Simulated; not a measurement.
Se, a known structure type with other elements, at an estimated volume

```xyz
3
Lattice="-0.0279 4.2180 0.0057 3.7144 -2.1339 -0.0082 -0.1090 -0.0040 -3.4764" Properties=species:S:1:pos:R:3 pbc="T T T"
Se    2.4167    0.0686   -1.2255
Se    1.2199    2.1950   -2.3914
Se   -0.0121    4.1247   -0.0323
```

Method: PBE, no spin polarisation; PAW, plane waves to 420 eV, 5×5×5 (shifted by 0.5, 0, 0.5 steps) mesh, fermi-dirac occupations (width 0.1 eV), atoms fixed.

Problem. Which atom feels the largest force, and which way?

Solution. The largest is on Se3: 0.75 eV/Å, components (0.18, 0.67, -0.28). It makes 128° with the line to a nearest neighbour, Se1 at 2.60 Å.

Problem. Is there a gap?

Solution. It is a metal, with about 1.4 states/eV a cell as the mean within 0.25 eV of the Fermi level, mostly Se p (92 %).

Problem. Describe some of the short contacts.

Solution. Se–Se at 2.60 Å: least valence density 0.44 e/Å³ and ELF 0.54 there. Both are smooth PAW fields, read partly inside the augmentation spheres.

Problem. Is the cell too large or too small?

Solution. The pressure is 17.2 GPa (compression positive), so with the atoms held at these fractions the cell would first expand. The principal stresses 14.6, 15.3, 21.7 GPa differ, so its shape would change too.

Origin: a known structure type with other elements, at an estimated volume, so it need not be a known compound. Caveats: many states at the Fermi level without spin polarisation, so a magnetic state may lie lower; the k mesh is coarse if the cell is a metal; atoms or cell far from equilibrium.

Timing: the run behind this (3 atoms in its input) took 30 s on one thread (processor not recorded). The program was a development build.
